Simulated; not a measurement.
This guess for Yb2ReS4 is about to be relaxed.

Space group Cmmm (No. 65). a = 7.549 Å, b = 10.693 Å, c = 3.754 Å, α = 90.00°, β = 90.00°, γ = 90.00°
```json
{"atom": "Yb", "site": "4f", "symmetry": "..2/m", "x": "0.2500", "y": "0.7500", "z": "0.5000"}
{"atom": "Re", "site": "2a", "symmetry": "mmm", "x": "0.0000", "y": "0.0000", "z": "0.0000"}
{"atom": "S", "site": "4h", "symmetry": "2mm", "x": "0.7590", "y": "0.0000", "z": "0.5000"}
{"atom": "S", "site": "4i", "symmetry": "m2m", "x": "0.5000", "y": "0.7436", "z": "0.0000"}
```

Computed with DFT PBE, scalar-relativistic, plane waves, PAW. Cutoff 420 eV, Gaussian smearing, Γ-centred meshes. Cell and atoms relax first on a coarse mesh, the cell is then made exact in the group found at 0.06 to 0.08 Å, and last on a converged mesh; the steps can't lower the symmetry of their start. Collinear spin, starting moments Yb 1.0 (×2); Re 1.0 μB.

A guess keeps its type if space group and coordination stay and the shape of the cell changes little (axis ratios within about 15 %, angles within 6°); the volume may change.

**Question.** Will the relaxed cell still be of the starting type?

**Answer.** It keeps its type. The symmetry stays Cmmm (No. 65). The volume per atom grows by 4.6 %, from 21.6 to 22.6 Å³. The shortest distance goes from 2.60 Å (Re–S) to 2.48 Å (Re–S). Counting neighbours within 15 % of an atom's shortest distance, the start has Re 6, S 4/5, Yb 6 and the end Re 6, S 4/5, Yb 6.

The last run used collinear spin, a 6×6×8 mesh (in the run's order of axes) for its 7-atom cell and Gaussian smearing of 0.10 eV. These runs have no spin–orbit coupling, which can matter for Re. The 4f shell of Yb is treated without a Hubbard U. Another magnetic order may lie lower. Symmetry constrained the relaxation, so the result can be a saddle point.

In counts of neighbours, a slash parts the counts of unlike sites.

Time and hardware: of two of the runs behind this (PBE cell relaxation; inputs of 7 atoms), the shorter needed 3.3 min of wall time and the longer 16 min, on one thread of Intel Xeon at 2.5 GHz (Skylake/Cascade Lake). Launch command: `dft run input.yaml --threads 1 --pin off --max-ram 2560MiB --backend cpu --events-out ev --progress --plain --runs-dir out`. The hosts were shared with other jobs. The program was a development build.
